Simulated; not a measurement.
**Calculated ⁹³Nb nuclear quadrupole resonance for Nb₂O₅ at a changed volume**

Cell: a structure deposited in the COD, relaxed with PBE at fixed cell and then changed (volume scaled by 1.04, ions relaxed).

Space group C2/c (No. 15); a = 12.8975, b = 4.9442, c = 5.6332 Å, β = 105.05°.

```
site  Wyckoff  site symmetry       x       y       z
  Nb       8f              1  0.6408  0.2576  0.2503
  O5       8f              1  0.3890  0.9463  0.0244
  O9       8f              1  0.7946  0.0682  0.3726
 O13       4e              2  0.5000  0.3869  0.2500
```

One atom of each set is listed; the run and its k-mesh use a cell of 14 atoms with edges of 6.91, 6.91, 5.63 Å.

Method: Kohn–Sham DFT, PBE, plane waves and PAW, scalar-relativistic, 420 eV cutoff, Γ-centred 5×5×5 k-points, Fermi–Dirac smearing 0.02 eV.

⁹³Nb: I = 9/2, Q = -320.0 mb (year-2017 value). Static lattice, zero field.

Question: The simulated lines lie at 4.05, 4.97, 6.12, 8.44, 9.02 MHz. What are |C_Q|, η and |V_zz| at Nb?

Answer: For I = 9/2 and η = 0 the lines are |C_Q|/24 times 1, 2, 3 and 4; η shifts the lowest up most. At large η the states mix, and weaker lines appear at sums of the main ones; lines under 5 % of the strongest are left out. Here |C_Q| = 51.8 MHz, η = 0.52 and |V_zz| = 6.70 × 10²¹ V/m². The calculation gives V_zz positive; the lines don't show the sign. The site has 6 O at 1.80–2.24 Å.

Without spin–orbit coupling (the program notes it for Nb) the gradients can shift by some per cent, and by up to a factor of two, as the program warns.

Timing: the run behind this (14 atoms in its input) took 19 s of wall time on 4 threads of Intel Xeon Platinum 8488C (Sapphire Rapids), with a peak memory of 0.92 GiB. Command: `dft run input.yaml --threads 4 --pin off --max-ram 8192MiB --backend cpu --events-out ev --progress --plain --runs-dir out`. The host was shared, so the time is rough. The program was a development build.
